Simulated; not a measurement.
Level of theory: DFT PBE, scalar-relativistic, plane waves, PAW. All cells share a 420 eV cutoff and Γ-centred k meshes spaced about 0.3 Å⁻¹ or finer (0.25 for metals, 2π included). No spin polarisation.

Temperature and zero-point effects are left out.

Two forms of RbZr2Si3 were relaxed alike.

A.

```cif
data_structure
_symmetry_space_group_name_H-M 'Amm2'
_symmetry_Int_Tables_number 38
_cell_length_a 3.7107
_cell_length_b 4.1644
_cell_length_c 19.2476
_cell_angle_alpha 90.000
_cell_angle_beta 90.000
_cell_angle_gamma 90.000
_cell_volume 297.43
loop_
_atom_site_label
_atom_site_type_symbol
_atom_site_symmetry_multiplicity
_atom_site_Wyckoff_symbol
_atom_site_fract_x
_atom_site_fract_y
_atom_site_fract_z
_atom_site_occupancy
Rb1 Rb 2 a 0.00000 0.50000 0.22355 1
Zr1 Zr 2 a 0.00000 0.00000 0.04413 1
Zr2 Zr 2 b 0.50000 0.50000 0.42088 1
Si1 Si 2 b 0.50000 0.00000 0.33874 1
Si2 Si 2 a 0.00000 0.00000 0.43164 1
Si3 Si 2 b 0.50000 0.50000 0.04083 1
```

B.

```cif
data_structure
_symmetry_space_group_name_H-M 'P4mm'
_symmetry_Int_Tables_number 99
_cell_length_a 3.7736
_cell_length_b 3.7736
_cell_length_c 10.7552
_cell_angle_alpha 90.000
_cell_angle_beta 90.000
_cell_angle_gamma 90.000
_cell_volume 153.15
loop_
_atom_site_label
_atom_site_type_symbol
_atom_site_symmetry_multiplicity
_atom_site_Wyckoff_symbol
_atom_site_fract_x
_atom_site_fract_y
_atom_site_fract_z
_atom_site_occupancy
Rb1 Rb 1 b 0.50000 0.50000 0.18610 1
Zr1 Zr 1 a 0.00000 0.00000 0.84639 1
Zr2 Zr 1 b 0.50000 0.50000 0.59356 1
Si1 Si 1 a 0.00000 0.00000 0.61013 1
Si2 Si 1 a 0.00000 0.00000 0.40162 1
Si3 Si 1 b 0.50000 0.50000 0.86220 1
```

Question: Which form is favoured at zero pressure, and by what margin per atom?

Answer: A is lower, by 28 meV/atom. A has space group Amm2 (No. 38), 24.8 Å³/atom and no gap on its mesh; B has space group P4mm (No. 99), 25.5 Å³/atom and no gap. Counting Si atoms around Rb and Zr (those within 1.25 times the shortest such distance or 1.15 times the sum of covalent radii; a plus sign parts nearer from farther groups; a slash parts the counts of unlike sites), A has Rb 4+2, Zr 6/6+2 and B has Rb 5, Zr 5. B holds Si–Si pairs (shortest 2.24 Å); in A the shortest Si–Si distance is 2.58 Å, near bonding range too. In A, Rb has 4 Si at 3.56 Å, 2 Rb at 3.71 Å, 2 Si at 3.98 Å, 4 Zr at 4.03–4.23 Å, 2 Rb at 4.16 Å and 2 Si at 4.51 Å; Zr on its first site has 4 Si at 2.79 Å, 2 Si at 3.00 Å, 2 Zr at 3.01 Å, 2 Zr at 3.71 Å and 2 Rb at 4.03 Å; around Si on its first site lie 2 Si at 2.58 Å, 2 Zr at 2.61 Å and 4 Rb at 3.56 Å; 3 more sites not described. In B, Rb is surrounded by 5 Si at 3.48–3.53 Å and 4 Rb at 3.77 Å; Zr on its first site is surrounded by 5 Si at 2.54–2.67 Å; Si on its first site has 1 Si at 2.24 Å and 5 Zr at 2.54–2.67 Å; 3 more sites not described. Both come from trial cells of a structure search, whose lowest cell (Cm, 26.1 Å³/atom) lies 78 meV/atom below the lower of the two.

The k mesh leaves some 4 meV/atom of noise in the energy of each metallic cell. Trial moments fell under 0.15 μB along the way in Amm2 and P4mm; another start might hold them. Cells relaxed within their symmetry can be saddle points. Some candidate types were left out of the draw beforehand, so a known form may be missing.

Wall times with 6 atoms in the input, where recorded: PBE single point (2 runs), 19 to 45 s each; PBE cell relaxation (3 runs), 1.7 to 7.6 min each. They ran on one thread of Arm Neoverse V1. Launch command: `dft run input.yaml --threads 1 --pin off --max-ram 2560MiB --backend cpu --events-out ev --progress --plain --runs-dir out`. Each time covers all that its run computed. The hosts were shared, and the program was a development build.
